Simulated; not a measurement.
**TiTe2 (fluorite): other levels of theory at one geometry**

How much do the gap and the pressure of TiTe2 (fluorite) depend on the functional and spin–orbit coupling? This structure was made by substitution into a known type, so it needn't be the compound's stable form.

Program: an electronic-structure code. Level of theory: DFT at several levels, plane waves, PAW. These are calculated values, not measurements.

1 further run of the same task is left out (set aside as unsound or not needed). Runs told in other sessions of the task aren't counted.

### 1 Starting point

It takes space group Fm-3m (No. 225, cubic). Conventional cell: a = 6.886 Å, b = 6.886 Å, c = 6.886 Å, α = 90.00°, β = 90.00°, γ = 90.00°. Ti (site symmetry m-3m) is surrounded by 8 Te at 2.98 Å. Te (site symmetry -43m) is surrounded by 4 Ti at 2.98 Å.

As a file:

```
Ti Te
1.0
     0.00000    3.44286    3.44286
     3.44286    0.00000    3.44286
     3.44286    3.44286    0.00000
Ti Te
1 2
Direct
  0.00000 0.00000 0.00000
  0.25000 0.25000 0.25000
  0.75000 0.75000 0.75000
```

This cell comes from an earlier session at PBE: 27.206 Å³/atom at -0.06 GPa, on a 10×10×10 mesh, no gap.

Levels to run: PBE+SOC; r²SCAN; PBEsol; LDA. Hardware: 2 threads of Arm Neoverse V2, shared host.

### 2 PBE+SOC

Input file input.yaml:

```yaml
crystal:
  lattice:
    - [0.0, 3.4428591255, 3.4428591255]
    - [3.4428591255, 0.0, 3.4428591255]
    - [3.4428591255, 3.4428591255, 0.0]
  atoms:
    - { symbol: Ti, position: [0.0, 0.0, 0.0] }
    - { symbol: Te, position: [0.25, 0.25, 0.25] }
    - { symbol: Te, position: [0.75, 0.75, 0.75] }
basis:
  ecutwfc: 420
  ecutrho_ratio: 4
kpoints:
  mp_grid: { grid: [10, 10, 10] }
hamiltonian:
  xc: pbe
scf:
  occupations: { method: gaussian, width: 0.05 }
output:
  forces: true
  stress: true
  eigenvalues: true
  populations: true
  dos: { projected: true, de: 0.02 }
  write_density: true
  write_potential: true
  elf: true
  volumetric_format: npy
magnetization:
  noncollinear: true
  spin_orbit: true
```

Started as:

```console
> dft run input.yaml --threads 2 --pin off --max-ram 2662MiB --backend cpu --events-out ev --progress --plain --runs-dir out
```

The runs that follow: r²SCAN; PBEsol; LDA.

Before running it: what results should come out? Wanted: for each run, pressure.

**Answer**, as computed:

| level | mesh | gap on the mesh (eV) | pressure (GPa) | time |
| --- | --- | --- | --- | --- |
| PBE | 10×10×10 | metal | -0.1 | 21 s* |
| LDA | 10×10×10 | metal | -4.7 | 4 s |
| PBEsol | 10×10×10 | metal | -3.1 | 3.9 s |
| PBE+SOC | 10×10×10 | metal | 0.0 | 35 s* |
| r²SCAN | 10×10×10 | metal | -0.1 | 9.6 s |

Times are on 2 threads of Arm Neoverse V2, shared host. * Includes bands or densities of states.

The pressure runs from -4.7 GPa (LDA) to 0.0 GPa (PBE+SOC); a negative pressure means that level wants a smaller cell, a positive one a larger cell. Every level gives a metal. Total energies of different levels have different zeros and can't be compared.
